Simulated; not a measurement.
# Two states of VN

```
V N
1.0
     2.09633    2.09633    0.00000
    -2.09633    2.09633    0.00000
     0.00000    0.00000    4.19265
V N
2 2
Cartesian
  0.0000 0.0000 0.0000
  0.0000 2.0963 2.0963
  0.0000 0.0000 2.0963
  0.0000 2.0963 0.0000
```

The numbers come from plane-wave PAW DFT: r2SCAN, with U_eff = 2.07 eV on V d (all-electron-ortho-atomic projectors), 500 eV, 7×7×5 Γ-centred k points, fermi-dirac occupations (width 0.0234 eV). Nothing was relaxed.

State A: V1 up, V2 down (collinear spin). State B: V1 up, V2 up (collinear spin).

Q: Compare the two self-consistent states.

A: State A is lower by 63.7 meV an atom at zero smearing.

```tsv
state	free energy (meV/atom)	largest moment in a small sphere (μB)	net moment (μB/cell)	gap on mesh (eV)	pressure (GPa)	largest force (eV/Å)
A	0.0	1.43	0.00	metal	7.3	0.00
B	63.8	1.55	3.83	metal	11.4	0.00
```

Origin: a known structure type with other elements, at an estimated volume, so it need not be a known compound. Caveats: another magnetic order, which this cell may not hold, can open a gap; the k mesh is coarse if the cell is a metal; atoms or cell far from equilibrium.

Run times: of two timed runs behind this (inputs of 4 atoms), the shorter took 2.8 min of wall time and the longer 3 min, on one thread (processor not recorded). The program was a development build.
